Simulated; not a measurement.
# K2Te (Fm-3m): how far a G0W0 gap depends on its settings, part 2 of 2

unnamed code, plane waves.

### Step 4. 946 empty bands, 210 eV

input.yaml

```yaml
crystal:
  lattice:
    - [0.0, 4.0908734558, 4.0908734558]
    - [4.0908734558, 0.0, 4.0908734558]
    - [4.0908734558, 4.0908734558, 0.0]
  atoms:
    - { symbol: Te, position: [0.0, 0.0, 0.0] }
    - { symbol: K, position: [0.25, 0.25, 0.25] }
    - { symbol: K, position: [0.75, 0.75, 0.75] }
kpoints:
  mp_grid: { grid: [4, 4, 4] }
hamiltonian:
  xc: pbe
scf:
  occupations: { method: fixed }
gw:
  n_empty_bands: 946
  ecut_chi: 210
  qp_bands: [v2, c2]
  qp_kpoints: band_edges
  screening: { model: contour_deformation }
```

Started as:

```sh
$ dft run input.yaml --threads 2 --pin off --max-ram 3686MiB --backend cpu --events-out ev --progress --plain --runs-dir out
```

The program printed:

```text
Warning: RAYON_NUM_THREADS=2 ignored (pool sized by the plan → 2); use --threads N
Engine: dft, x86_64-unknown-linux-gnu
Pseudopotentials: kind: paw
Pseudopotential: Te, paw, valence charge 16, recommended cutoff 420 eV (normal), Te.paw
Pseudopotential: K, paw, valence charge 9, recommended cutoff 420 eV (normal), K.paw
Functional definition: PBE
  parameter kappa = 0.804
  parameter beta = 0.06672455060314922
  exchange = pbe_x(kappa = kappa, mu = beta*pi^2/3)
  correlation = pbe_c(beta = beta)
Crystal: 3 atoms, lattice volume = 136.924 Å³
Basis set: ecut = 420 eV, 2685 PW (Γ)
Bands: 21, of which v1, the nominal top of the filled ones, is band 17 counted from 1 (16 counted from 0)
Symmetry: 48 space group operations
Space group: Fm-3m (ITA 225), of the structure as read, at distance tolerance 5.2e-5 Å
k-points: 8 of 64
Non-local potential: Te, projectors of the file, l = 0: 2, l = 1: 2, l = 2: 2, l = 3: 2
Non-local potential: K, projectors of the file, l = 0: 3, l = 1: 2, l = 2: 2
PAW form: soft (Blöchl's): semilocal exchange-correlation on the pseudo side does not see the compensation charge
PAW one-centre angular grid: Te, 590 points (default); XC on 64 Gauss nodes
PAW one-centre angular grid: K, 110 points (default); XC on 64 Gauss nodes
Initial density: superposition of atomic densities (neutral atoms: chi_scale 0, normalization atom), corrected by the library's trained network
Initial wavefunctions: pseudopotential atomic-orbital guess
Functional: x = pbe(κ = 0.804, μ = 0.2195149727645171), c = pbe(β = 0.06672455060314922)
SCF iter   1: F=—  HF=-10058.632059 eV  |F-HF|=—  |Δ(HF+E_count)|=         —  Δρ=2.79e-4  dr2=1.37e-4  ethr=1.77e-3  ⟨swp⟩=5.2  Hψ=702  notcnv=0  defer=12
preconditioner: auto → none  [insulator: Δε(μ)=2.204 eV  Ē_g=13.491 eV  n_scr=14 (ndim 8)  ℏωp=14.2 eV  f_vac=0.195  ε∞_Penn≈2.1]
SCF iter   2: F=—  HF=-10058.631670 eV  |F-HF|=—  |Δ(HF+E_count)|=   3.89e-4  Δρ=1.95e-4  dr2=8.24e-5  ethr=4.02e-7  ⟨swp⟩=3.0  Hψ=456  notcnv=0  defer=13
SCF iter   3: F=—  HF=-10058.631798 eV  |F-HF|=—  |Δ(HF+E_count)|=   1.28e-4  Δρ=8.85e-5  dr2=1.36e-5  ethr=2.42e-7  ⟨swp⟩=2.0  Hψ=318  notcnv=0  defer=12
SCF iter   4: F=—  HF=-10058.631874 eV  |F-HF|=—  |Δ(HF+E_count)|=   7.65e-5  Δρ=3.79e-5  dr2=3.18e-6  ethr=4.00e-8  ⟨swp⟩=3.2  Hψ=313  notcnv=0  defer=15
SCF iter   5: F=—  HF=-10058.631890 eV  |F-HF|=—  |Δ(HF+E_count)|=   1.56e-5  Δρ=2.65e-5  dr2=1.16e-6  ethr=9.34e-9  ⟨swp⟩=2.0  Hψ=209  notcnv=0  defer=15
SCF iter   6: F=-10058.631890 eV  HF=-10058.631890 eV  |F-HF|=8.06e-9  |Δ(HF+E_count)|=   3.86e-7  Δρ=1.23e-6  dr2=3.11e-9  ethr=2.94e-10  ⟨swp⟩=6.4  Hψ=933  notcnv=0
SCF 1 converged in 6 iterations: F = -10058.631890 eV  dr2 = 3.11e-9
NSCF: frozen V_eff on 8 k-points
G₀W₀ screening: q 1/8
G₀W₀ screening: q 2/8 (q-point 5)
G₀W₀ screening: q 3/8 (q-point 6)
G₀W₀ screening: q 4/8 (q-point 2)
G₀W₀ screening: q 5/8 (q-point 4)
G₀W₀ screening: q 6/8 (q-point 8)
G₀W₀ screening: q 7/8 (q-point 3)
G₀W₀ screening: q 8/8 (q-point 7)
G₀W₀ self-energy: k 1/8
G₀W₀ self-energy: k 2/8
G₀W₀ self-energy: k 3/8
G₀W₀ self-energy: k 4/8
G₀W₀ self-energy: k 5/8
G₀W₀ self-energy: k 6/8
G₀W₀ self-energy: k 7/8
G₀W₀ self-energy: k 8/8
NSCF: frozen V_eff on 1 k-points
SCF converged after 6 iterations
Free energy (F): -10058.631890 eV
Harris-Foulkes:  -10058.631890 eV  (|F-HF|=8.06e-9)
Internal energy: -10058.631890 eV  (E = F + TS)
E sigma→0 (E₀):  -10058.631890 eV
Fermi energy:    2.516823 eV
--- Per-component energies (eV) ---
  E_band       = -549.470781
  E_kinetic    = 688.987795
  E_local      = -3105.805595  (includes V_loc(G=0)·N_el)
  E_nonlocal   = -284.299630
  E_hartree    = 1512.606047
  E_xc         = -395.030694
  E_vxc        = -434.469072  (∫ρ·V_xc dr)
  E_paw        = -6226.792109  (= ΣΔE_a)
  E_vpaw       = -439.094271  (= ΣTr[D̂ρ^β])
  E_aug_tail   = -0.000182  (compensation charges beyond the density's cutoff)
  E_ewald      = -2248.297521
  E_smearing   = -0.000000  (= −TS)
  E_closure    = -0.000000  (closes the sum)
  Σ components = -10058.631890   (vs F -10058.631890, Δ=0.00e0)
--- Band table (eV; the first three rows and the last of 8) ---
  k-point 0: bands = ["-31.6698", "-31.6698", "-31.6698", "-31.6657", "-31.6657", "-27.0412", "-27.0162", "-10.5874", "-10.5874", "-10.5874", "-10.4842", "-10.4842", "-10.4842", "-6.0039", "2.4647", "2.4647", "2.4647", "4.6992", "7.5036", "7.5036", "9.0042"]
  k-point 1: bands = ["-31.6698", "-31.6698", "-31.6698", "-31.6657", "-31.6657", "-27.0374", "-27.0197", "-10.5806", "-10.5737", "-10.5737", "-10.5125", "-10.5006", "-10.5006", "-5.9414", "2.0537", "2.4912", "2.4912", "5.6728", "7.4781", "7.4781", "8.1943"]
  k-point 2: bands = ["-31.6698", "-31.6698", "-31.6698", "-31.6657", "-31.6657", "-27.0284", "-27.0283", "-10.5696", "-10.5443", "-10.5412", "-10.5412", "-10.5356", "-10.5356", "-5.8798", "1.8087", "2.5168", "2.5168", "6.4847", "7.1709", "7.5112", "7.5112"]
  k-point 7: bands = ["-31.6698", "-31.6698", "-31.6698", "-31.6657", "-31.6657", "-27.0283", "-27.0283", "-10.6504", "-10.6223", "-10.5413", "-10.5413", "-10.4625", "-10.4614", "-5.8427", "2.0898", "2.0898", "2.4650", "5.9718", "7.5584", "7.5584", "8.1294"]
--- G₀W₀: contour deformation, 7 samples at zero and on the imaginary axis and 2 off it, 64 q-points, 946 empty bands' worth ---
  eigenvalues of the whole cell's RPA ε∞ on this k-mesh (on a slab, of 1 + 4πα/V) = 3.1430, 3.1430, 3.1430; static W/v taken at q = 0 is 0.318172
  bands read: the sum over 963 bands ends inside a degenerate multiplet in 1 slot, whose members it reads at an even weight; the widest, k=2: bands 963 to 964 (counted from 1) at 1/2 each
  gw.qp_kpoints: band_edges: 8 of 8 stored k-points solved, in 1 pass; an edge of the gap read off the rows below is read off those points alone
    ik  band        ε_KS         Σx   Σc(E_QP)       V_xc       Z   E_QP_lin       E_QP  E_QP is
     0    16      2.4647   -14.3963     1.2902   -11.8391  0.7514     1.1441     1.1977  root
     0    17      2.4647   -14.3963     1.2902   -11.8391  0.7514     1.1441     1.1977  root
     0    18      4.6992    -3.9052    -2.8403    -6.8951  0.8115     4.8491     4.8488  root
     0    19      7.5036    -3.8554    -3.6364    -8.3278  0.7887     8.3585     8.3394  root
     1    16      2.4912   -14.5239     1.2982   -11.9513  0.7515     1.1629     1.2168  root
     1    17      2.4912   -14.5239     1.2982   -11.9513  0.7515     1.1629     1.2168  root
     1    18      5.6728    -4.6822    -2.9797    -7.8497  0.8008     5.8613     5.8606  root
     1    19      7.4781    -3.6267    -3.5182    -7.8333  0.7875     8.1798     8.1665  root
     2    16      2.5168   -14.6497     1.3068   -12.0611  0.7516     1.1806     1.2350  root
     2    17      2.5168   -14.6497     1.3068   -12.0611  0.7516     1.1806     1.2350  root
     2    18      6.4847    -4.0842    -3.2147    -7.6358  0.8005     6.8238     6.8215  root
     2    19      7.1709    -3.5769    -3.2906    -7.0843  0.7717     7.3893     7.3878  root
     3    16      2.4796   -14.5696     1.3206   -11.9622  0.7513     1.1374     1.1928  root
     3    17      2.4796   -14.5696     1.3206   -11.9622  0.7513     1.1374     1.1928  root
     3    18      5.8953    -4.4151    -2.9442    -7.5187  0.7975     6.0552     6.0546  root
     3    19      7.0125    -3.7211    -3.3854    -7.6581  0.7921     7.5719     7.5641  root
     4    16      2.3287   -14.3328     1.3709   -11.6645  0.7494     0.9716     1.0313  root
     4    17      2.5036   -14.6867     1.3281   -12.0649  0.7514     1.1541     1.2099  root
     4    18      6.1430    -3.0023    -2.9718    -6.2099  0.7975     6.3801     6.3788  root
     4    19      7.1563    -4.3911    -3.3999    -8.2880  0.7919     7.6592     7.6532  root
     5    16      2.2819   -14.2592     1.3829   -11.5808  0.7486     0.9257     0.9865  root
     5    17      2.5157   -14.6428     1.3044   -12.0573  0.7516     1.1803     1.2346  root
     5    18      6.4408    -3.8997    -3.0920    -7.2306  0.7901     6.6812     6.6798  root
     5    19      7.0354    -3.9397    -3.3298    -7.6959  0.7919     7.4663     7.4618  root
     6    16      2.4917   -14.7292     1.3503   -12.0736  0.7513     1.1291     1.1864  root
     6    17      2.4917   -14.7292     1.3503   -12.0736  0.7513     1.1291     1.1864  root
     6    18      5.6659    -2.6886    -2.8233    -5.7025  0.8044     5.8573     5.8566  root
     6    19      6.8177    -3.9714    -3.3581    -7.8983  0.7989     7.3933     7.3864  root
     7    16      2.0898   -13.9671     1.4453   -11.2233  0.7454     0.7246     0.7914  root
     7    17      2.4650   -14.6122     1.3542   -11.9502  0.7515     1.0993     1.1572  root
     7    18      5.9718    -2.8066    -2.9431    -5.9931  0.7998     6.2165     6.2152  root
     7    19      7.5584    -4.6560    -3.5671    -8.8594  0.7856     8.2053     8.1947  root
```

It took 20 min on 2 threads of Intel Xeon Platinum 8175M at 2.50GHz (Skylake/Cascade Lake), shared host; peak memory 2.5 GiB.

With 946 empty bands and 210 eV for the screening, the 4×4×4 mesh shows 2.18 eV for PBE and 3.61 eV for the quasiparticles (+1.43 eV). The renormalisation factors Z of the two edge bands lie between 0.75 and 0.81.

### Step 5. Starting from HSE06

input.yaml: that of step 4 with these lines changed.

```diff
@@ -12,3 +12,3 @@
 hamiltonian:
-  xc: pbe
+  xc: hse06
 scf:
@@ -16,4 +16,4 @@
 gw:
-  n_empty_bands: 946
-  ecut_chi: 210
+  n_empty_bands: 515
+  ecut_chi: 140
   qp_bands: [v2, c2]
```

Started as:

```sh
$ dft run input.yaml --threads 2 --pin off --max-ram 3686MiB --backend cpu --events-out ev --progress --plain --runs-dir out
```

The program printed:

```text
Warning: RAYON_NUM_THREADS=2 ignored (pool sized by the plan → 2); use --threads N
Engine: dft, x86_64-unknown-linux-gnu
Pseudopotentials: kind: paw
Pseudopotential: Te, paw, valence charge 16, recommended cutoff 420 eV (normal), Te.paw
Pseudopotential: K, paw, valence charge 9, recommended cutoff 420 eV (normal), K.paw
Functional definition: HSE06
  parameter a = 0.25
  parameter omega = 0.11/bohr
  exchange = pbe_x - a*pbe_x_sr(omega) + a*exact_x_sr(omega)
  correlation = pbe_c
davidson cushion auto → on  (no smearing: the cushion is to keep the highest requested band from converging to the state above it; pin scf.eigensolver.cushion to override)
Crystal: 3 atoms, lattice volume = 136.924 Å³
Basis set: ecut = 420 eV, 2685 PW (Γ)
Bands: 21, of which v1, the nominal top of the filled ones, is band 17 counted from 1 (16 counted from 0)
Symmetry: 48 space group operations
Space group: Fm-3m (ITA 225), of the structure as read, at distance tolerance 5.2e-5 Å
k-points: 8 of 64
Non-local potential: Te, projectors of the file, l = 0: 2, l = 1: 2, l = 2: 2, l = 3: 2
Non-local potential: K, projectors of the file, l = 0: 3, l = 1: 2, l = 2: 2
PAW form: soft (Blöchl's): semilocal exchange-correlation on the pseudo side does not see the compensation charge
PAW frozen core: Te, regenerated for the run's functional, and the local potential with it (the file was generated under x = pbe(κ = 0.804, μ = 0.2195149727645171), c = pbe(β = 0.06672455060314922))
PAW frozen core: K, regenerated for the run's functional, and the local potential with it (the file was generated under x = pbe(κ = 0.804, μ = 0.2195149727645171), c = pbe(β = 0.06672455060314922))
PAW one-centre angular grid: Te, 590 points (default); XC on 64 Gauss nodes
PAW one-centre angular grid: K, 110 points (default); XC on 64 Gauss nodes
Initial density: superposition of atomic densities (neutral atoms: chi_scale 0, normalization atom), corrected by the library's trained network
Initial wavefunctions: pseudopotential atomic-orbital guess
Functional: x = pbe(κ = 0.804, μ = 0.2195149727645171), c = pbe(β = 0.06672455060314922), warm-up for x = pbe(κ = 0.804, μ = 0.2195149727645171) + 0.25 (exact − pbe) at short range (hse, ω = 0.20786987370883472 Å⁻¹), c = pbe(β = 0.06672455060314922); HSE06 as pw.x's `hse` composes it (authors' and Libxc's form: `xc: wpbeh`)
SCF iter   1: F=—  HF=-10058.631639 eV  |F-HF|=—  |Δ(HF+E_count)|=         —  Δρ=3.27e-4  dr2=1.58e-4  ethr=1.77e-3  ⟨swp⟩=3.1  Hψ=1259  notcnv=0
preconditioner: auto → none  [insulator: Δε(μ)=2.204 eV  Ē_g=13.484 eV  n_scr=14 (ndim 8)  ℏωp=14.2 eV  f_vac=0.195]
SCF iter   2: F=-10058.632489 eV  HF=-10058.632286 eV  |F-HF|=2.03e-4  |Δ(HF+E_count)|=   6.47e-4  Δρ=1.49e-4  dr2=3.61e-5  ethr=4.64e-7  ⟨swp⟩=7.2  Hψ=739  notcnv=0  defer=12
SCF 1 stopped early in 2 iterations: F = -10058.632489 eV  dr2 = 3.61e-5
Initial density: handed on by an earlier stage of this run
Initial wavefunctions: those handed on with the density
Functional: x = pbe(κ = 0.804, μ = 0.2195149727645171) + 0.25 (exact − pbe) at short range (hse, ω = 0.20786987370883472 Å⁻¹), c = pbe(β = 0.06672455060314922); HSE06 as pw.x's `hse` composes it (authors' and Libxc's form: `xc: wpbeh`)
Exchange kernel: α = 0.2500, screened, ω = 0.2079 Å⁻¹, Wigner–Seitz truncation, v(0) = 1046.4326 eV·Å³, q-mesh 4×4×4, nearest image of the exchange supercell L = 23.14 Å, pair-density grid 24×24×24, without the augmentation charges, whose exchange is taken in its separable form by FFT convolution over the k-point mesh (sized by the pseudopotential files, 32×32×32 at the most), smooth part of the exact exchange by density-matrix convolution
Frozen-core exchange: fock
SCF iter   1: F=—  HF=-10065.077316 eV  |F-HF|=—  |Δ(HF+E_count)|=         —  Δρ=2.04e-3  dr2=7.23e-3  ethr=1.06e-6  ⟨swp⟩=9.5  Hψ=940  notcnv=0
preconditioner: auto → none  [insulator: Δε(μ)=2.954 eV  Ē_g=15.100 eV  n_scr=14 (ndim 8)  ℏωp=14.2 eV  f_vac=0.195]
SCF iter   2: F=—  HF=-10065.075366 eV  |F-HF|=—  |Δ(HF+E_count)|=   1.95e-3  Δρ=9.25e-4  dr2=8.70e-4  ethr=1.06e-6  ⟨swp⟩=5.0  Hψ=639  notcnv=0
SCF iter   3: F=—  HF=-10065.078851 eV  |F-HF|=—  |Δ(HF+E_count)|=   3.49e-3  Δρ=5.71e-4  dr2=3.04e-4  ethr=1.06e-6  ⟨swp⟩=5.4  Hψ=603  notcnv=0  defer=1
SCF iter   4: F=—  HF=-10065.078816 eV  |F-HF|=—  |Δ(HF+E_count)|=   3.46e-5  Δρ=2.01e-4  dr2=4.24e-5  ethr=8.69e-7  ⟨swp⟩=3.0  Hψ=392  notcnv=0
iter 5 solved again at ethr=5.88e-10 eV; its pass at ethr=9.90e-8 eV (dr2=2.00e-7 eV) is discarded
SCF iter   5: F=—  HF=-10065.078816 eV  |F-HF|=—  |Δ(HF+E_count)|=   1.35e-7  Δρ=1.38e-5  dr2=5.45e-6  ethr=5.88e-10  ⟨swp⟩=4.8  Hψ=1011  notcnv=0
SCF iter   6: F=-10065.078873 eV  HF=-10065.078876 eV  |F-HF|=2.54e-6  |Δ(HF+E_count)|=   5.95e-5  Δρ=2.84e-5  dr2=3.58e-6  ethr=5.88e-10  ⟨swp⟩=7.6  Hψ=763  notcnv=0  defer=5
SCF 2 stopped early in 6 iterations: F = -10065.078873 eV  dr2 = 3.58e-6
hybrid outer 1: dexx = +4.154e-3 eV, tail = 5.59e-5 eV
Exchange kernel: α = 0.2500, screened, ω = 0.2079 Å⁻¹, Wigner–Seitz truncation, v(0) = 1046.4326 eV·Å³, q-mesh 4×4×4, nearest image of the exchange supercell L = 23.14 Å, pair-density grid 24×24×24, without the augmentation charges, whose exchange is taken in its separable form by FFT convolution over the k-point mesh (sized by the pseudopotential files, 32×32×32 at the most), smooth part of the exact exchange by density-matrix convolution
Frozen-core exchange: fock
SCF iter   1: F=—  HF=-10065.078989 eV  |F-HF|=—  |Δ(HF+E_count)|=         —  Δρ=3.47e-5  dr2=1.83e-6  ethr=8.22e-7  ⟨swp⟩=2.6  Hψ=384  notcnv=0
preconditioner: auto → none  [insulator: Δε(μ)=2.936 eV  Ē_g=15.112 eV  n_scr=14 (ndim 8)  ℏωp=14.2 eV  f_vac=0.202]
iter 2 solved again at ethr=8.82e-11 eV; its pass at ethr=5.34e-9 eV (dr2=3.00e-8 eV) is discarded
SCF iter   2: F=-10065.078988 eV  HF=-10065.078988 eV  |F-HF|=7.58e-9  |Δ(HF+E_count)|=   6.08e-7  Δρ=9.23e-6  dr2=3.98e-8  ethr=8.82e-11  ⟨swp⟩=3.8  Hψ=960  notcnv=0
SCF 3 converged in 2 iterations: F = -10065.078988 eV  dr2 = 3.98e-8
hybrid outer 2: dexx = +1.292e-7 eV, tail = 9.12e-8 eV, Δε = 3.28e-3 eV (about 3.51e-4 eV left of the loop's levels)
NSCF: frozen V_eff on 8 k-points
Exchange-term sweep: 0 of 8 (spin, k) points
Exchange-term sweep: 1 of 8 (spin, k) points
Exchange-term sweep: 2 of 8 (spin, k) points
Exchange-term sweep: 3 of 8 (spin, k) points
Exchange-term sweep: 4 of 8 (spin, k) points
Exchange-term sweep: 5 of 8 (spin, k) points
Exchange-term sweep: 6 of 8 (spin, k) points
Exchange-term sweep: 7 of 8 (spin, k) points
Exchange-term sweep: 8 of 8 (spin, k) points
G₀W₀ screening: q 1/8
G₀W₀ screening: q 2/8 (q-point 5)
G₀W₀ screening: q 3/8 (q-point 6)
```

Run time: 24 min. Hardware: 2 threads of Intel Xeon Platinum 8175M at 2.50GHz (Skylake/Cascade Lake), shared host.

Time ran out before the end; no value is taken from it.

### Step 6. Results

The summary covers parts 1 to 2.

| start | potentials | frequencies | empty bands | cutoff (eV) | mesh | Kohn-Sham gap (eV) | G0W0 gap (eV) |
| --- | --- | --- | --- | --- | --- | --- | --- |
| PBE | PAW | full | 222 | 80 | 4×4×4 | 2.18 | 3.49 |
| PBE | PAW | full | 515 | 140 | 4×4×4 | 2.18 | 3.59 |
| PBE | PAW | full | 946 | 210 | 4×4×4 | 2.18 | 3.61 |

Gaps are those on each run's own mesh. Runs that failed or were set aside have no row.

With bands and cutoff raised together, from 222 bands at 80 eV to 946 at 210 eV, the gap moves by +0.13 eV, and on the last rung by +0.03 eV; extrapolated in 1/N from the last two rungs, the limit on this k mesh would lie near 3.6 eV. Spin-orbit coupling is left out.
